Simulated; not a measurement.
**TmH₃: phonons across the zone**

Theory: DFT PBE, scalar-relativistic, plane waves, PAW, and for the lanthanide a 4f-in-core norm-conserving potential. Plane waves to 690 eV; Γ-centred k mesh 10×10×10; fixed occupations. No spin polarisation. Phonons by linear response, acoustic sum rule imposed.

The cell, relaxed at this level:
```
CELL_PARAMETERS angstrom
4.03828 0.00000 0.00000
0.00000 4.03828 0.00000
0.00000 0.00000 4.03828
ATOMIC_POSITIONS crystal
Tm 0.00000 0.00000 0.00000
Tm 0.50000 0.50000 0.50000
H 0.25000 0.00000 0.50000
H 0.50000 0.75000 0.00000
H 0.75000 0.00000 0.50000
H 0.50000 0.25000 0.00000
H 0.00000 0.50000 0.75000
H 0.00000 0.50000 0.25000
```

The cell was found from a structure generator's guess, not taken from experiment. The q mesh is coarse, so values between its points are rough. The run warned that its linear response isn't converged on this k mesh, so dielectric tensors, Born charges and infrared intensities are rough, and the frequencies may be too.

Force constants from linear response on a 2×2×2 q mesh.

**Question.** Is the structure dynamically stable on this mesh?

**Answer.** Yes, on this mesh: no mode is imaginary.

**Question.** Give the frequencies (cm⁻¹; i marks imaginary ones) at the irreducible q points, in fractions of the reciprocal vectors, the Γ row without the LO field.

**Answer.**
```tsv
q	star	frequencies
0.000 0.000 0.000	1	0 0 0 130 130 130 463 463 463 836 836 836 935 935 935 973 973 973 989 989 989 1252 1268 1268
0.000 0.000 -0.500	3	94 94 101 101 141 141 669 669 693 693 783 783 860 860 952 952 1077 1077 1092 1092 1130 1130 1256 1256
0.000 -0.500 -0.500	3	67 93 99 99 157 176 620 620 782 782 825 872 872 933 933 954 1067 1103 1104 1104 1116 1179 1179 1223
-0.500 -0.500 -0.500	1	131 131 131 131 131 131 885 885 885 885 885 885 916 916 916 916 1108 1108 1108 1108 1108 1108 1153 1153
```

The lanthanide is trivalent by construction, without f bands, f moments or other valences.

The PBE phonon run behind this took 41 min on one thread of Intel Xeon at 2.5 GHz (Skylake/Cascade Lake), with a peak memory of 1.8 GiB. Command: `dft run input.yaml --threads 1 --pin off --max-ram 2560MiB --backend cpu --events-out ev --progress --plain --runs-dir out`. The host was shared, and the program was a development build.
